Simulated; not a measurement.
Molecular dynamics on a 2×2×1 supercell (16 atoms) of In₂SbAs (ordering on wurtzite), relaxed with r2SCAN. Forces come from r2SCAN: constant energy and volume (NVE), velocities drawn at 600 K, steps of 1 fs. Computed, non-magnetic; the trajectory is short and the cell small, so nothing here is a converged average. The structure comes from a prototype and may be hypothetical.

```yaml
crystal:
  lattice:
    - [8.9403822642, -1.0e-10, 0.0]
    - [-4.4701911321, 7.7425981604, 0.0]
    - [0.0, 0.0, 7.3600104855]
  atoms:
    - { symbol: As, position: [0.3333333333, 0.1666666667, 0.0008839935] }
    - { symbol: Sb, position: [0.1666666667, 0.3333333333, 0.4975098333] }
    - { symbol: In, position: [0.3333333333, 0.1666666667, 0.6403791119] }
    - { symbol: In, position: [0.1666666667, 0.3333333333, 0.1112270611] }
    - { symbol: As, position: [0.3333333333, 0.6666666667, 0.0008839935] }
    - { symbol: Sb, position: [0.1666666667, 0.8333333333, 0.4975098333] }
    - { symbol: In, position: [0.3333333333, 0.6666666667, 0.6403791119] }
    - { symbol: In, position: [0.1666666667, 0.8333333333, 0.1112270611] }
    - { symbol: As, position: [0.8333333333, 0.1666666667, 0.0008839935] }
    - { symbol: Sb, position: [0.6666666667, 0.3333333333, 0.4975098333] }
    - { symbol: In, position: [0.8333333333, 0.1666666667, 0.6403791119] }
    - { symbol: In, position: [0.6666666667, 0.3333333333, 0.1112270611] }
    - { symbol: As, position: [0.8333333333, 0.6666666667, 0.0008839935] }
    - { symbol: Sb, position: [0.6666666667, 0.8333333333, 0.4975098333] }
    - { symbol: In, position: [0.8333333333, 0.6666666667, 0.6403791119] }
    - { symbol: In, position: [0.6666666667, 0.8333333333, 0.1112270611] }
kpoints:
  mp_grid: { grid: [3, 3, 2] }
hamiltonian:
  xc: r2scan
scf:
  occupations: { method: fermi_dirac, width: 0.052 }
md:
  ensemble: nve
  temperature: 600
  timestep: 1.0
  n_steps: 40
  initial_velocities: maxwell_boltzmann
  seed: 9486
```

Command: `dft run input.yaml --threads 4 --pin off --max-ram 3686MiB --backend cpu --events-out ev --progress --plain --runs-dir out`. It ended after 7.6 min on 4 threads of Intel(R) Xeon(R) Platinum 8375C CPU @ 2.90GHz (Ice Lake), on a shared host, load about 0.5 per core; peak host memory 3.3 GiB.

```tsv
step	t (fs)	T (K)	free energy F from step 0 (meV/atom)	kinetic energy (meV/atom)	largest force (eV/Å)
0	0	600	0.0	72.7	0.04
1	1	599	0.1	72.6	0.09
2	2	598	0.3	72.4	0.14
3	3	595	0.6	72.1	0.20
4	4	592	1.0	71.7	0.26
5	5	587	1.5	71.2	0.32
6	6	582	2.2	70.5	0.38
7	7	576	2.9	69.8	0.44
8	8	569	3.8	68.9	0.51
9	9	561	4.8	67.9	0.57
10	10	552	5.8	66.9	0.63
11	11	542	7.0	65.7	0.69
12	12	532	8.2	64.5	0.74
13	13	521	9.5	63.2	0.80
14	14	510	10.9	61.8	0.86
15	15	498	12.4	60.3	0.91
16	16	485	13.9	58.8	0.97
17	17	472	15.5	57.2	1.02
18	18	459	17.1	55.6	1.07
19	19	445	18.8	54.0	1.12
```

The temperature goes from 600 K to 445 K in 19 fs. The conserved energy stays within 0.01 meV an atom. By the last step the atoms have moved 0.07 Å in the root mean square, the drift of the whole cell taken out, 0.11 Å at most. The job's limit cut the run after 19 of 40 steps.

Positions (Å) and forces (eV/Å) at step 19:
```
As   2.234   1.340  -0.009    -0.339  -0.385   0.065
Sb   0.042   2.660   3.679    -0.081  -0.480  -0.318
In   2.193   1.276   4.709     0.333   0.030   0.074
In  -0.033   2.584   0.868     0.134  -0.136  -0.178
As   0.026   5.122   0.036    -0.344   0.180  -0.274
Sb  -2.237   6.459   3.636     0.008  -0.113   0.218
In   0.000   5.154   4.719    -0.046   0.617   0.362
In  -2.198   6.481   0.818    -0.191  -0.111  -0.245
As   6.751   1.307  -0.059    -0.451  -0.275   0.608
Sb   4.434   2.605   3.652     0.306  -0.676   0.045
In   6.784   1.357   4.690    -0.508  -0.468  -0.334
In   4.408   2.561   0.830     0.607  -0.109  -0.071
As   4.480   5.087   0.056    -0.010   0.622  -0.527
Sb   2.271   6.382   3.669    -0.523   0.991  -0.027
In   4.445   5.139   4.662     0.548   0.050   0.817
In   2.187   6.409   0.843     0.555   0.263  -0.214
```
